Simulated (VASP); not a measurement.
# Ni: convergence, relaxation of the cell

Ni, Im-3m (no. 229), 1 atom in the cell. RPBE; PAW potentials Ni (PBE set). VASP 6.6.1. The cell is changed on purpose: volume scaled by 0.95.

Wanted: cell volume within 0.2 %; lattice lengths within 0.1 %; shortest distances from each atom, periodic images included within 0.005 Å.

What the run is for: cell.

The series start from Plane-wave cutoff (eV): 400; Smearing width (eV): 0.1; k-point mesh: 15 × 15 × 15; Relaxation passes: 2; Ionic threshold (EDIFFG): -0.005; Electronic threshold (eV): 1e-6; Precision mode (PREC): Accurate; Relaxation algorithm: IBRION=2 POTIM=0.5. Each series keeps the choices made before it, and each single choice may use up half of a tolerance. Times cover all steps of a run.

## Plane-wave cutoff (eV)

| Plane-wave cutoff (eV) | Cell volume (Å³) | Lattice lengths, largest deviation against the largest value | Shortest distances from each atom, periodic images included, largest deviation (Å) |
|---|---|---|---|
| 270 | 10.99 | 1 % | 0.0257 |
| 310 | 11.33 | 0.029 % | 0.0007 |
| 350 | 11.31 | 0.085 % | 0.0021 |
| 400 | 11.3 | 0.12 % | 0.0029 |
| 470 | 11.33 | 0.023 % | 0.0006 |
| 570 | 11.34 | 0.0037 % | 0.0001 |
| 710 (reference) | 11.34 | 0 % | 0.0000 |

Chosen: 470, the loosest value from which every tighter one stays within half of the tolerance.

## Smearing width (eV)

| Smearing width (eV) | Cell volume (Å³) | Lattice lengths, largest deviation against the largest value | Shortest distances from each atom, periodic images included, largest deviation (Å) |
|---|---|---|---|
| 0.4 | 11.33 | 0.021 % | 0.0005 |
| 0.3 | 11.33 | 0.019 % | 0.0005 |
| 0.2 | 11.33 | 0.0049 % | 0.0001 |
| 0.15 | 11.34 | 0.015 % | 0.0004 |
| 0.1 | 11.33 | 0.0029 % | 0.0001 |
| 0.05 (reference) | 11.33 | 0 % | 0.0000 |

Chosen: 0.4.

These runs use the 15 × 15 × 15 mesh, and narrower widths need denser meshes.

## k-point mesh

| k-point mesh | Cell volume (Å³) | Lattice lengths, largest deviation against the largest value | Shortest distances from each atom, periodic images included, largest deviation (Å) |
|---|---|---|---|
| 6 × 6 × 6 | 11.29 | 0.053 % | 0.0013 |
| 8 × 8 × 8 | 11.34 | 0.081 % | 0.0020 |
| 10 × 10 × 10 | 11.32 | 0.034 % | 0.0008 |
| 12 × 12 × 12 | 11.3 | 0.026 % | 0.0006 |
| 15 × 15 × 15 | 11.33 | 0.05 % | 0.0012 |
| 19 × 19 × 19 (reference) | 11.31 | 0 % | 0.0000 |

Chosen: 19 × 19 × 19; the next looser run is off by more than half of the tolerance, so convergence isn't shown beyond this value.

## Relaxation passes

| Relaxation passes | Cell volume (Å³) | Lattice lengths, largest deviation against the largest value | Shortest distances from each atom, periodic images included, largest deviation (Å) | Time (s) |
|---|---|---|---|---|
| 1 | 11.29 | 0.058 % | 0.0014 | 64 |
| 2 | 11.31 | 0.013 % | 0.0003 | 70 |
| 3 (reference) | 11.31 | 0 % | 0.0000 | 120 |

Chosen: 2.

## Ionic threshold (EDIFFG)

| Ionic threshold (EDIFFG) | Cell volume (Å³) | Lattice lengths, largest deviation against the largest value | Shortest distances from each atom, periodic images included, largest deviation (Å) |
|---|---|---|---|
| -0.05 | 11.32 | 0.024 % | 0.0006 |
| -0.02 | 11.31 | 0.0078 % | 0.0002 |
| -0.01 | 11.31 | 0.0078 % | 0.0002 |
| -0.005 | 11.31 | 0.0078 % | 0.0002 |
| -0.002 (reference) | 11.31 | 0 % | 0.0000 |

Chosen: -0.05.

## Electronic threshold (eV)

| Electronic threshold (eV) | Cell volume (Å³) | Lattice lengths, largest deviation against the largest value | Shortest distances from each atom, periodic images included, largest deviation (Å) |
|---|---|---|---|
| 0.0001 | 11.26 | 0.16 % | 0.0039 |
| 1e-5 | 11.33 | 0.044 % | 0.0011 |
| 1e-6 | 11.32 | 0.019 % | 0.0005 |
| 1e-7 (reference) | 11.31 | 0 % | 0.0000 |

Chosen: 1e-6.

## Precision mode (PREC)

| Precision mode (PREC) | Cell volume (Å³) | Lattice lengths, largest deviation against the largest value | Shortest distances from each atom, periodic images included, largest deviation (Å) |
|---|---|---|---|
| Normal | 11.32 | 0.00041 % | 0.0000 |
| Accurate (reference) | 11.32 | 0 % | 0.0000 |

Chosen: Normal.

## Relaxation algorithm

| Relaxation algorithm | Cell volume (Å³) | Lattice lengths, largest deviation against the largest value | Shortest distances from each atom, periodic images included, largest deviation (Å) | Time (s) |
|---|---|---|---|---|
| IBRION=2 POTIM=0.5 | 11.32 | 0 % | 0.0000 | 41 |
| IBRION=2 POTIM=0.2 | 11.32 | 0.016 % | 0.0004 | 44 |
| IBRION=1 POTIM=0.5 | 11.27 | 0.14 % | 0.0033 | 48 |
| IBRION=1 POTIM=0.2 | 11.3 | 0.061 % | 0.0015 | 43 |

Chosen: IBRION=2 POTIM=0.5; no other choice that stays within half of the tolerance saves 30 % of the time.

## All choices together

| Input | Cell volume (Å³) | Lattice lengths, largest deviation against the largest value | Shortest distances from each atom, periodic images included, largest deviation (Å) |
|---|---|---|---|
| the program's defaults (naive) | 10.91 | 1.2 % | 0.0290 |
| chosen settings | 11.32 | 0.032 % | 0.0008 |
| reference settings throughout | 11.31 | 0 % | 0.0000 |

The chosen settings stay within the tolerance of the reference run, but the reference itself isn't shown to be converged in: k-point mesh.

Values of the reference run: Lattice lengths: 2.449, 2.449, 2.449 Å; Shortest distances from each atom, periodic images included: 2.449, 2.449, 2.449, 2.449 Å.

## The input

INCAR.step1:
```
  GGA = RP
  ISPIN = 2
  MAGMOM = 1
  LORBIT = 11
  ISMEAR = 2
  SIGMA = 0.4
  LWAVE = False
  LCHARG = False
  NSW = 80
  PREC = Normal
  LASPH = True
  LREAL = False
  ALGO = Normal
  EDIFF = 1E-6
  NELM = 200
  GGA_COMPAT = False
  IBRION = 2
  ISIF = 3
  EDIFFG = -0.05
  NELMIN = 4
  ENCUT = 470
  LMAXMIX = 4
  KPAR = 4
  POTIM = 0.5
```

INCAR.step3, as INCAR.step1 but for:
```
- NSW = 80
- IBRION = 2
- ISIF = 3
- EDIFFG = -0.05
- NELMIN = 4
- POTIM = 0.5
+ ISIF = 2
```

KPOINTS:
```
Automatic mesh
0
Gamma
  19 19 19
  0 0 0
```

POSCAR.step1:
```
Ni
1.0
   -1.3602581338      1.3602581338      1.3602581338
    1.3602581338     -1.3602581338      1.3602581338
    1.3602581338      1.3602581338     -1.3602581338
Ni
1
Direct
    0.0000000000      0.0000000000      0.0000000000
```

Commands (each step's output is kept before the next begins):
```
cat potpaw_PBE.64/Ni/POTCAR > POTCAR
cp INCAR.step1 INCAR
cp POSCAR.step1 POSCAR
mpirun -np 4 vasp_std > vasp.out
cp CONTCAR POSCAR
mpirun -np 4 vasp_std > vasp.out
cp CONTCAR POSCAR
cp INCAR.step3 INCAR
mpirun -np 4 vasp_std > vasp.out
```

The chosen input took VASP 6.6.1 41 s on 4 cores (Intel Xeon Platinum 8375C @ 2.90GHz (Ice Lake)), a shared host.
